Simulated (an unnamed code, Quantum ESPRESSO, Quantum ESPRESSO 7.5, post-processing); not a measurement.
# Thickness dependence of honeycomb CdS

Wanted: polarisability and band edges of honeycomb CdS, layer by layer.

Main program and level: Quantum ESPRESSO 7.5; plane-wave DFT, PBE, SG15 norm-conserving pseudopotentials (geometry by the unnamed code with PAW datasets; geometry under PBE and PBE-D3(BJ)).

This is a report of a sequence of runs, with most program output left out.

### 1. The structure

The cell holds 2 atoms: 1 S and 1 Cd. Cell: a = 4.250 Å, b = 4.250 Å, c = 17.000 Å, α = 90.0°, β = 90.0°, γ = 120.0°. It derives from CdS. Vacuum lies along c.

This sheet is a model structure: its symmetry is held, and its stability is not tested here.

### 2. Geometry from the unnamed code, 1 layer

A relaxation in the unnamed code fixes the structure of this slab for the runs on it.

Input file input.yaml:

```yaml
crystal:
  lattice:
    - [4.25, 0.0, 0.0]
    - [-2.125, 3.6806079661, 0.0]
    - [0.0, 0.0, 17.0]
  atoms:
    - { symbol: S, position: [0.6666666667, 0.3333333333, 0.5] }
    - { symbol: Cd, position: [0.3333333333, 0.6666666667, 0.5] }
kpoints:
  mp_grid: { grid: [6, 6, 1] }
hamiltonian:
  xc: pbe
scf:
  occupations: { method: fermi_dirac, width: 0.05 }
  convergence: { dr2_threshold: 1.0e-08 }
efield:
  axis: 3
  dipole_correction: true
  ramp_position: 0.97
  ramp_width: 0.04
relax:
  f_tol: 0.01
  cell: { fix: [c, alpha, beta] }
output:
  write_potential: true
  write_density: true
  volumetric_format: npy
```

Command:

```sh
> dft run input.yaml --threads 4 --pin off --max-ram 8192MiB --backend cpu --events-out ev --progress --plain --runs-dir out
```

Wall time 3.1 s (4 threads of Arm Neoverse V1, shared host); peak memory 0.48 GiB.

Little changed from the start: no atom moved by 0.005 Å and no cell edge by 0.1 %.

Numbers from this step:

| Property | Result |
| --- | --- |
| free energy | -9157.3287 eV |
| Fermi energy | -2.629 eV |
| gap by band count | 1.631 eV |
| symmetry operations | 6 |
| dipole along the normal | 1.99e-7 e·Å |
| vacuum level at the upper face over a Fermi level inside the gap | 4.934 eV |
| vacuum level at the lower face over a Fermi level inside the gap | 4.934 eV |

### 3. Ground state, 1 layer: no field

The zero-field run is the reference. tefield and dipfield are on already, so that all runs share k-points and boundary.

Level of this step: plane-wave DFT, PBE, SG15 norm-conserving pseudopotentials (Quantum ESPRESSO 7.5).

Input file n1.f0.in:

```
&control
  prefix = 'n1.f0'
  outdir = './out'
  pseudo_dir = './pseudo'
  calculation = 'scf'
  tprnfor = .true.
  tefield = .true.
  dipfield = .true.
/
&system
  ibrav = 0
  nat = 2
  ntyp = 2
  ecutwfc = 60
  ecutrho = 240
  occupations = 'smearing'
  smearing = 'fd'
  degauss = 0.004
  edir = 3
  emaxpos = 0.97
  eopreg = 0.04
  eamp = 0.0
  nbnd = 17
/
&electrons
  conv_thr = 1e-09
  mixing_beta = 0.4
  electron_maxstep = 120
  mixing_mode = 'plain'
/
ATOMIC_SPECIES
  S   32.0600  S_ONCV_PBE-1.2.upf
  Cd  112.4140  Cd_ONCV_PBE-1.2.upf
CELL_PARAMETERS angstrom
  4.25000000000932 0.00000000000000 0.00000000000000
  -2.12500000000466 3.68060796609193 0.00000000000000
  0.00000000000000 0.00000000000000 17.00000000000000
ATOMIC_POSITIONS crystal
  S   0.666666666667 0.333333333333 0.500000000000
  Cd  0.333333333333 0.666666666667 0.500000000000
K_POINTS automatic
  6 6 1 0 0 0
```

Command:

```sh
> OMP_NUM_THREADS=1 mpirun -n 4 pw.x -nk 2 -in n1.f0.in > n1.f0.out
```

This step gave:

- free energy: -4508.6740 eV
- Fermi energy: -2.485 eV
- dipole along the normal: 0 e·Å
- valence top, on the run's zero: -3.333 eV
- conduction bottom, on the run's zero: -1.691 eV
- gap by band count: 1.642 eV

The run needed 10 iterations to bring the estimated error under 1e-09 Ry.

### 4. Electrostatic potential, 1 layer

The vacuum level is read from the electrostatic potential (plot_num = 11), averaged over planes.

Input file n1.f0.pot.in:

```
&inputpp
  prefix = 'n1.f0'
  outdir = './out'
  filplot = 'n1.f0.pot.dat'
  plot_num = 11
/
```

Command:

```sh
> OMP_NUM_THREADS=1 mpirun -n 4 pp.x -in n1.f0.pot.in > n1.f0.pot.out
```

This step gave:

| Item | Value |
| --- | --- |
| slope of the potential above | 3.76e-5 eV/Å |
| upper vacuum line continued to the top atoms, over the valence top | 5.794 eV |
| slope of the potential below | -2.41e-5 eV/Å |
| lower vacuum line continued to the bottom atoms, over the valence top | 5.794 eV |
| vacuum level at the upper face over the valence top of the mesh | 5.794 eV |
| vacuum level at the lower face over the valence top of the mesh | 5.794 eV |

Electrostatic potential energy of an electron, with the sawtooth; zero at the highest filled level of the SCF mesh. Potential energy, planar mean against z:

z (Å), potential energy, planar mean (eV) and a bar from the least value:
```
      0.0        5.8 ##############################
      0.5        5.8 ##############################
      1.0        5.8 ##############################
      1.5        5.8 ##############################
      2.0        5.8 ##############################
      2.5        5.8 ##############################
      3.0        5.8 ##############################
      3.5        5.8 ##############################
      4.0        5.8 ##############################
      4.5        5.8 ##############################
      5.0        5.8 ##############################
      5.5        5.8 ##############################
      6.0        5.8 ##############################
      6.5        5.6 ##############################
      7.0        5.1 #############################
      7.5        2.8 ###########################
      8.0       -6.1 #################
      8.5      -22.5 
      9.0       -6.1 #################
      9.5        2.8 ###########################
     10.0        5.1 #############################
     10.5        5.6 ##############################
     11.0        5.8 ##############################
     11.5        5.8 ##############################
     12.0        5.8 ##############################
     12.5        5.8 ##############################
     13.0        5.8 ##############################
     13.5        5.8 ##############################
     14.0        5.8 ##############################
     14.5        5.8 ##############################
     15.0        5.8 ##############################
     15.5        5.8 ##############################
     16.0        5.8 ##############################
     16.5        5.8 ##############################
```

### 5. Ground state, 1 layer: field 0.1 V/Å

eamp is the field in Hartree atomic units (1 a.u. = 51.42 V/Å). With dipfield on, it is the field in the vacuum beside an isolated sheet. The run starts from the density of the one before.

n1.f1.in is the input of step 3 with these lines changed:

```diff
@@ -1,3 +1,3 @@
 &control
-  prefix = 'n1.f0'
+  prefix = 'n1.f1'
   outdir = './out'
@@ -21,3 +21,3 @@
   eopreg = 0.04
-  eamp = 0.0
+  eamp = 0.00194469
   nbnd = 17
@@ -29,2 +29,3 @@
   mixing_mode = 'plain'
+  startingpot = 'file'
 /
```

Command:

```sh
> cp -r out/n1.f0.save out/n1.f1.save
> OMP_NUM_THREADS=1 mpirun -n 4 pw.x -nk 2 -in n1.f1.in > n1.f1.out
```

This step gave:

```
free energy                          : -4508.6751 eV
Fermi energy                         : -2.471 eV
dipole along the normal              : 0.02271 e·Å
valence top, on the run's zero       : -3.319 eV
conduction bottom, on the run's zero : -1.678 eV
gap by band count                    : 1.641 eV
```

### 6. Potential by pp.x, 1 layer

Input file n1.f1.pot.in:

```
&inputpp
  prefix = 'n1.f1'
  outdir = './out'
  filplot = 'n1.f1.pot.dat'
  plot_num = 11
/
```

Command:

```sh
> OMP_NUM_THREADS=1 mpirun -n 4 pp.x -in n1.f1.pot.in > n1.f1.pot.out
```

This step gave:

* slope of the potential above: 0.1000 eV/Å
* upper vacuum line continued to the top atoms, over the valence top: 5.663 eV
* slope of the potential below: 0.09997 eV/Å
* lower vacuum line continued to the bottom atoms, over the valence top: 5.926 eV

The slope in the vacuum is 0.100 eV/Å for an applied 0.10 V/Å, as it should be.

### 7. Band structure, 1 layer: no field

A bands run reads the converged density and follows the path given under K_POINTS.

n1.f0.bands.in is the input of step 5 with these lines changed:

```diff
@@ -1,7 +1,6 @@
 &control
-  prefix = 'n1.f1'
+  prefix = 'n1.f0.bands'
   outdir = './out'
   pseudo_dir = './pseudo'
-  calculation = 'scf'
-  tprnfor = .true.
+  calculation = 'bands'
   tefield = .true.
@@ -21,3 +20,3 @@
   eopreg = 0.04
-  eamp = 0.00194469
+  eamp = 0.0
   nbnd = 17
@@ -25,7 +24,6 @@
 &electrons
-  conv_thr = 1e-09
+  conv_thr = 1e-07
   mixing_beta = 0.4
   electron_maxstep = 120
-  mixing_mode = 'plain'
-  startingpot = 'file'
+  mixing_mode = 'local-TF'
 /
@@ -41,3 +39,7 @@
   Cd  0.333333333333 0.666666666667 0.500000000000
-K_POINTS automatic
-  6 6 1 0 0 0
+K_POINTS crystal_b
+4
+  0.0000000000 0.0000000000 0.0000000000 12
+  0.5000000000 0.0000000000 0.0000000000 12
+  0.3333333333 0.3333333333 0.0000000000 12
+  0.0000000000 0.0000000000 0.0000000000 1
```

Command:

```sh
> cp -r out/n1.f0.save out/n1.f0.bands.save
> cp out/n1.f0.xml out/n1.f0.bands.xml
> OMP_NUM_THREADS=1 mpirun -n 4 pw.x -nk 4 -in n1.f0.bands.in > n1.f0.bands.out
```

Read from the output:

* dipole along the normal: 0 e·Å
* valence top, on the run's zero: -3.333 eV
* conduction bottom, on the run's zero: -1.691 eV
* gap by band count: 1.642 eV

Band numbers count within the set of bands kept for display. The electronic bands at the labelled points (eV, zero at the highest filled level of the SCF mesh; v1 is the highest filled band, c1 the lowest empty one):

| point | v4 | v3 | v2 | v1 | c1 | c2 | c3 | c4 |
| --- | --- | --- | --- | --- | --- | --- | --- | --- |
| Γ | -6.88 | -1.17 | 0.00 | 0.00 | 1.64 | 5.19 | 5.37 | 6.32 |
| halfway | -6.84 | -2.14 | -0.74 | -0.71 | 3.36 | 5.15 | 5.92 | 6.67 |
| M | -6.78 | -3.58 | -1.31 | -0.21 | 3.82 | 4.66 | 7.17 | 7.72 |
| halfway | -6.69 | -3.50 | -1.87 | -0.15 | 4.64 | 4.73 | 7.23 | 7.75 |
| K | -6.60 | -3.41 | -2.41 | -0.08 | 4.79 | 5.39 | 7.38 | 7.83 |
| halfway | -6.82 | -2.40 | -1.09 | -0.62 | 3.87 | 5.09 | 6.12 | 6.63 |
| Γ | -6.88 | -1.17 | 0.00 | 0.00 | 1.64 | 5.19 | 5.37 | 6.32 |

Along this path the valence top lies at Γ and the conduction bottom at Γ.

### 8. Polarisability from the dipole between 0 and 0.1 V/A, 1 layer

Read from the output:

* change of slope in the vacuum: 0.09999 eV/Å
* polarisability a cell: 3.271 Å³
* sheet polarisability 4πα/A: 2.628 Å

Change of the potential energy, second field less first against z:

z (Å), change of the potential energy, second field less first (eV) and a bar from the least value:
```
        0     -0.359 ######
        1     -0.618 
        2     -0.518 ##
        3     -0.418 #####
        4     -0.318 #######
        5     -0.218 ##########
        6     -0.121 ############
        7     -0.038 ##############
        8     -0.004 ###############
        9      0.004 ###############
       10      0.039 ################
       11      0.122 ##################
       12      0.220 ####################
       13      0.319 #######################
       14      0.419 #########################
       15      0.519 ############################
       16      0.619 ##############################
```

### 9. Relaxation with the unnamed code, 2 layers

Level of this step: plane-wave DFT, PBE-D3(BJ), unnamed-code PAW (unnamed code).

System of this step: honeycomb CdS, 2 layers, AA' stacking. The cell holds 4 atoms: 2 S and 2 Cd. Its edges and angles: a = 4.250 Å, b = 4.250 Å, c = 20.300 Å, α = 90.0°, β = 90.0°, γ = 120.0°. It derives from CdS. Vacuum lies along c.

input.yaml, the sections that differ from step 2:

```yaml
crystal:
  lattice:
    - [4.25, 0.0, 0.0]
    - [-2.125, 3.6806079661, 0.0]
    - [0.0, 0.0, 20.3]
  atoms:
    - { symbol: S, position: [0.6666666667, 0.3333333333, 0.4187192118] }
    - { symbol: Cd, position: [0.3333333333, 0.6666666667, 0.4187192118] }
    - { symbol: S, position: [0.3333333333, 0.6666666667, 0.5812807882] }
    - { symbol: Cd, position: [0.6666666667, 0.3333333333, 0.5812807882] }
hamiltonian:
  xc: pbe
  dispersion: d3bj
# kpoints, scf, efield, relax, output: as in step 2
```

Command:

```sh
> dft run input.yaml --threads 4 --pin off --max-ram 8192MiB --backend cpu --events-out ev --progress --plain --runs-dir out
```

The job ended after 13 s (4 threads; peak memory 0.59 GiB; 46 s of CPU time).

The steps of the relaxation:

```
step  energy less that of the first step (eV)  largest force component (eV/Å)  pressure (GPa)  volume (Å³)
   1                                   0.0000                          0.3498           -0.07       317.54
   2                                  -0.1300                          0.3205            0.31       318.75
   3                                  -0.2451                          0.1728            0.29       321.94
   4                                  -0.2066                          0.4485           -0.72       324.43
   5                                  -0.2696                          0.0929            0.11       323.26
   6                                  -0.2721                          0.0097            0.03       321.90
  7*                                  -0.2724                          0.0097            0.03       321.90
```

Relaxation steps marked * repeat the geometry before them on a plane-wave basis chosen anew for their cell, so energy and pressure can jump there. Relaxation step 4 was tried and not accepted.

Forces are held to the 6 operations that the run works with; a distortion that breaks them can't arise in this run.

| cell as run | before | after | change |
| --- | --- | --- | --- |
| a (Å) | 4.250 | 4.279 | +0.7 % |
| b (Å) | 4.250 | 4.279 | +0.7 % |

The atoms that moved most (Å, along periodic axes as changes of fractional coordinates times the final cell, across vacuum about the mean position):

```csv
atom,dx,dy,dz,length
Cd2,0.000,0.000,0.482,0.482
Cd4,0.000,0.000,-0.482,0.482
S3,0.000,0.000,-0.023,0.023
S1,0.000,0.000,0.023,0.023
```

Final coordinates:

```cif
data_structure
_symmetry_space_group_name_H-M 'P 1'
_symmetry_Int_Tables_number 1
_cell_length_a 4.2790
_cell_length_b 4.2790
_cell_length_c 20.3000
_cell_angle_alpha 90.000
_cell_angle_beta 90.000
_cell_angle_gamma 120.000
_cell_volume 321.90
loop_
_atom_site_label
_atom_site_type_symbol
_atom_site_fract_x
_atom_site_fract_y
_atom_site_fract_z
_atom_site_occupancy
S1 S 0.66667 0.33333 0.41985 1
Cd2 Cd 0.33333 0.66667 0.44245 1
S3 S 0.33333 0.66667 0.58015 1
Cd4 Cd 0.66667 0.33333 0.55755 1
```

Numbers from this step:

| Item | Value |
| --- | --- |
| free energy | -18315.9790 eV |
| Fermi energy | -1.220 eV |
| gap by band count | 1.866 eV |
| dipole along the normal | 4.36e-5 e·Å |
| vacuum level at the upper face over a Fermi level inside the gap | 5.166 eV |
| vacuum level at the lower face over a Fermi level inside the gap | 5.167 eV |

### 10. Ground state, 2 layers: no field

Level of this step: plane-wave DFT, PBE, SG15 norm-conserving pseudopotentials (Quantum ESPRESSO 7.5).

Input file n2.f0.in:

```
&control
  prefix = 'n2.f0'
  outdir = './out'
  pseudo_dir = './pseudo'
  calculation = 'scf'
  tprnfor = .true.
  tefield = .true.
  dipfield = .true.
/
&system
  ibrav = 0
  nat = 4
  ntyp = 2
  ecutwfc = 60
  ecutrho = 240
  occupations = 'smearing'
  smearing = 'fd'
  degauss = 0.004
  edir = 3
  emaxpos = 0.97
  eopreg = 0.04
  eamp = 0.0
  nbnd = 30
/
&electrons
  conv_thr = 1e-09
  mixing_beta = 0.4
  electron_maxstep = 120
  mixing_mode = 'plain'
/
ATOMIC_SPECIES
  S   32.0600  S_ONCV_PBE-1.2.upf
  Cd  112.4140  Cd_ONCV_PBE-1.2.upf
CELL_PARAMETERS angstrom
  4.27903949911873 0.00000000000000 0.00000000000000
  -2.13951974955936 3.70575691003386 -0.00000000000000
  0.00000000000000 0.00000000000000 20.30000000000000
ATOMIC_POSITIONS crystal
  S   0.666666666667 0.333333333333 0.419849959515
  Cd  0.333333333333 0.666666666667 0.442452099940
  S   0.333333333333 0.666666666667 0.580147193822
  Cd  0.666666666667 0.333333333333 0.557550746723
K_POINTS automatic
  6 6 1 0 0 0
```

Command:

```sh
> OMP_NUM_THREADS=1 mpirun -n 4 pw.x -nk 2 -in n2.f0.in > n2.f0.out
```

Read from the output:

```
free energy                          : -9017.8093 eV
Fermi energy                         : -0.9655 eV
dipole along the normal              : 4.16e-5 e·Å
valence top, on the run's zero       : -1.938 eV
conduction bottom, on the run's zero : -0.06509 eV
gap by band count                    : 1.873 eV
```

### 11. Potential by pp.x, 2 layers

Input file n2.f0.pot.in:

```
&inputpp
  prefix = 'n2.f0'
  outdir = './out'
  filplot = 'n2.f0.pot.dat'
  plot_num = 11
/
```

Command:

```sh
> OMP_NUM_THREADS=1 mpirun -n 4 pp.x -in n2.f0.pot.in > n2.f0.pot.out
```

Numbers from this step:

| Quantity | Value |
| --- | --- |
| slope of the potential above | 1.12e-5 eV/Å |
| upper vacuum line continued to the top atoms, over the valence top | 6.141 eV |
| slope of the potential below | -8.54e-6 eV/Å |
| lower vacuum line continued to the bottom atoms, over the valence top | 6.142 eV |
| vacuum level at the upper face over the valence top of the mesh | 6.141 eV |
| vacuum level at the lower face over the valence top of the mesh | 6.142 eV |

### 12. Ground state, 2 layers: field 0.1 V/Å

n2.f1.in is the input of step 10 with these lines changed:

```diff
@@ -1,3 +1,3 @@
 &control
-  prefix = 'n2.f0'
+  prefix = 'n2.f1'
   outdir = './out'
@@ -21,3 +21,3 @@
   eopreg = 0.04
-  eamp = 0.0
+  eamp = 0.00194469
   nbnd = 30
@@ -29,2 +29,3 @@
   mixing_mode = 'plain'
+  startingpot = 'file'
 /
```

Command:

```sh
> cp -r out/n2.f0.save out/n2.f1.save
> OMP_NUM_THREADS=1 mpirun -n 4 pw.x -nk 2 -in n2.f1.in > n2.f1.out
```

Numbers from this step:

- free energy: -9017.8115 eV
- Fermi energy: -0.9514 eV
- dipole along the normal: 0.04416 e·Å
- valence top, on the run's zero: -1.922 eV
- conduction bottom, on the run's zero: -0.05129 eV
- gap by band count: 1.871 eV

### 13. Electrostatic potential, 2 layers

Input file n2.f1.pot.in:

```
&inputpp
  prefix = 'n2.f1'
  outdir = './out'
  filplot = 'n2.f1.pot.dat'
  plot_num = 11
/
```

Command:

```sh
> OMP_NUM_THREADS=1 mpirun -n 4 pp.x -in n2.f1.pot.in > n2.f1.pot.out
```

Numbers from this step:

```
slope of the potential above                                          : 0.1000 eV/Å
upper vacuum line continued to the top atoms, over the valence top    : 6.052 eV
slope of the potential below                                          : 0.09999 eV/Å
lower vacuum line continued to the bottom atoms, over the valence top : 6.231 eV
```

The slope in the vacuum is 0.100 eV/Å for an applied 0.10 V/Å, as it should be.

### 14. Band structure, 2 layers: no field

n2.f0.bands.in is the input of step 12 with these lines changed:

```diff
@@ -1,7 +1,6 @@
 &control
-  prefix = 'n2.f1'
+  prefix = 'n2.f0.bands'
   outdir = './out'
   pseudo_dir = './pseudo'
-  calculation = 'scf'
-  tprnfor = .true.
+  calculation = 'bands'
   tefield = .true.
@@ -21,3 +20,3 @@
   eopreg = 0.04
-  eamp = 0.00194469
+  eamp = 0.0
   nbnd = 30
@@ -25,7 +24,6 @@
 &electrons
-  conv_thr = 1e-09
+  conv_thr = 1e-07
   mixing_beta = 0.4
   electron_maxstep = 120
-  mixing_mode = 'plain'
-  startingpot = 'file'
+  mixing_mode = 'local-TF'
 /
@@ -43,3 +41,7 @@
   Cd  0.666666666667 0.333333333333 0.557550746723
-K_POINTS automatic
-  6 6 1 0 0 0
+K_POINTS crystal_b
+4
+  0.0000000000 0.0000000000 0.0000000000 12
+  0.5000000000 0.0000000000 0.0000000000 12
+  0.3333333333 0.3333333333 0.0000000000 12
+  0.0000000000 0.0000000000 0.0000000000 1
```

Command:

```sh
> cp -r out/n2.f0.save out/n2.f0.bands.save
> cp out/n2.f0.xml out/n2.f0.bands.xml
> OMP_NUM_THREADS=1 mpirun -n 4 pw.x -nk 4 -in n2.f0.bands.in > n2.f0.bands.out
```

Read from the output:

| Property | Result |
| --- | --- |
| dipole along the normal | 4.16e-5 e·Å |
| valence top, on the run's zero | -1.938 eV |
| conduction bottom, on the run's zero | -0.06498 eV |
| gap by band count | 1.873 eV |

Band numbers count within the set of bands kept for display. The electronic bands at the labelled points (eV, zero at the highest filled level of the SCF mesh; v1 is the highest filled band, c1 the lowest empty one):

```csv
point,v4,v3,v2,v1,c1,c2,c3,c4
Γ,-0.47,-0.31,0.00,0.00,1.87,2.24,5.54,5.84
halfway,-1.41,-1.15,-0.50,-0.12,3.39,3.60,5.22,5.90
M,-1.74,-1.31,-0.95,-0.34,3.57,3.94,5.01,5.97
halfway,-2.31,-1.49,-1.03,-0.42,4.50,4.51,5.10,6.06
K,-2.88,-1.82,-0.70,-0.70,5.07,5.07,5.96,5.96
halfway,-1.58,-1.37,-0.83,-0.12,3.82,4.16,5.28,5.50
Γ,-0.47,-0.31,0.00,0.00,1.87,2.24,5.54,5.84
```

Along this path the valence top lies at Γ and the conduction bottom at Γ.

[end of part 1 of 2]

[Logs are printed without paths, hosts, clocks, repeated set-up lines and the standing remarks that a program may print on its own settings, such as how far it seeks lower states.]

[Hosts, paths, dates, database ids (printed as entryN), source tags and the programs' standing remarks are cut or masked in the printed files.]

[Maps of the electrostatic potential energy from the unnamed code leave out the sawtooth potential of an applied field or a dipole correction, so their vacuum need not be flat; planar profiles and work functions include it.]
